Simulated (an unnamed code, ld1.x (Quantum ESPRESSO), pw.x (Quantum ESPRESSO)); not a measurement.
# pw.x on diamond S: one setting changed

Potential: norm-conserving RRKJ (Kleinman–Bylander form), ld1.x (Quantum ESPRESSO) 7.5, LDA (PW92); core [Ne], reference 3s2 3p4; waves: 3p (bound): rc 1.15 bohr; 3d channel at 0.35 Ry: rc 1.15 bohr; 3s (bound): rc 1.72 bohr; local part: the s channel; core correction: Bessel-smoothed model core inside 0.80 bohr.

The reference run (k-mesh 8³, cutoffs 120/480 Ry, Fermi–Dirac 0.01 Ry, mixing_beta 0.4, conv_thr 1e-9, no spin) gives -0.52 GPa at 22.380 Å³/atom, where all-electron LAPW gives 0.01 GPa. This run, with its own iteration cap, changes tot_charge to -2, a wrong or extreme entry chosen on purpose.

```
&control
  calculation='scf', prefix='x', pseudo_dir='./', outdir='./tmp', tstress=.true., disk_io='none'
/
&system
  ibrav=0, nat=2, ntyp=1, ecutwfc=120, ecutrho=480, nbnd=14,
  occupations='smearing', smearing='fd', degauss=0.01, tot_charge=-2
/
&electrons
  conv_thr=1e-09, mixing_beta=0.4, electron_maxstep=70
/
ATOMIC_SPECIES
S 1.0 S.UPF
CELL_PARAMETERS angstrom
  0.00000000 2.81808028 2.81808028
  2.81808028 0.00000000 2.81808028
  2.81808028 2.81808028 0.00000000
ATOMIC_POSITIONS crystal
S 0.0000 0.0000 0.0000
S 0.2500 0.2500 0.2500
K_POINTS automatic
8 8 8 0 0 0
```

```bash
pw.x < S.scf.in > S.scf.out
```

Task: How does the run end?

Result: It converges in 10 iterations; the free energy moves by +6.04 eV/atom and the pressure by +86.16 GPa. The cell is charged against a uniform background, so energy and pressure depend on the zero of the potential and are not those of the crystal.

```
Message from routine setup:
     using ibrav=0 with symmetry is DISCOURAGED, use correct ibrav instead
     lattice parameter (alat)  =       7.5313  a.u.
     unit-cell volume          =     302.0555 (a.u.)^3
     number of electrons       =        14.00
     number of Kohn-Sham states=           14
     kinetic-energy cutoff     =     120.0000  Ry
     charge density cutoff     =     480.0000  Ry
     scf convergence threshold =      1.0E-09
     Exchange-correlation= PW
     number of k points=    29  Fermi-Dirac smearing, width (Ry)=  0.0100
     iteration #  1     ecut=   120.00 Ry     beta= 0.40
     total energy              =     -68.10732144 Ry
     estimated scf accuracy    <       0.21146456 Ry
     iteration #  2     ecut=   120.00 Ry     beta= 0.40
     total energy              =     -68.13219803 Ry
     estimated scf accuracy    <       0.00861675 Ry
     iteration #  3     ecut=   120.00 Ry     beta= 0.40
     total energy              =     -68.13527137 Ry
     estimated scf accuracy    <       0.00006212 Ry
     iteration #  4     ecut=   120.00 Ry     beta= 0.40
     c_bands:  1 eigenvalues not converged
     total energy              =     -68.13531514 Ry
     estimated scf accuracy    <       0.00000914 Ry
     iteration #  5     ecut=   120.00 Ry     beta= 0.40
     total energy              =     -68.13531581 Ry
     estimated scf accuracy    <       0.00000064 Ry
     iteration #  6     ecut=   120.00 Ry     beta= 0.40
     total energy              =     -68.13531605 Ry
     estimated scf accuracy    <       0.00000055 Ry
     iteration #  7     ecut=   120.00 Ry     beta= 0.40
     total energy              =     -68.13531611 Ry
     estimated scf accuracy    <       0.00000003 Ry
     iteration #  8     ecut=   120.00 Ry     beta= 0.40
     total energy              =     -68.13531611 Ry
     estimated scf accuracy    <          3.0E-09 Ry
     iteration #  9     ecut=   120.00 Ry     beta= 0.40
     total energy              =     -68.13531611 Ry
     estimated scf accuracy    <          2.5E-09 Ry
     iteration # 10     ecut=   120.00 Ry     beta= 0.40
     the Fermi energy is     6.7765 ev
!    total energy              =     -68.13531611 Ry
     estimated scf accuracy    <          8.5E-12 Ry
     smearing contrib. (-TS)   =      -0.00978603 Ry
     The total energy is F=E-TS. E is the sum of the following terms:
     one-electron contribution =       1.41523421 Ry
     hartree contribution      =       6.45491170 Ry
     xc contribution           =     -39.58062130 Ry
     ewald contribution        =     -36.41505469 Ry
     convergence has been achieved in  10 iterations
          total   stress  (Ry/bohr**3)                   (kbar)     P=      856.46
     Message from routine punch:
     Nothing written, as per user request (disk_io='none')
```

The run took about 42 s on one core of a shared host (Neoverse-V2, 96 threads, 742 GiB, load 48).
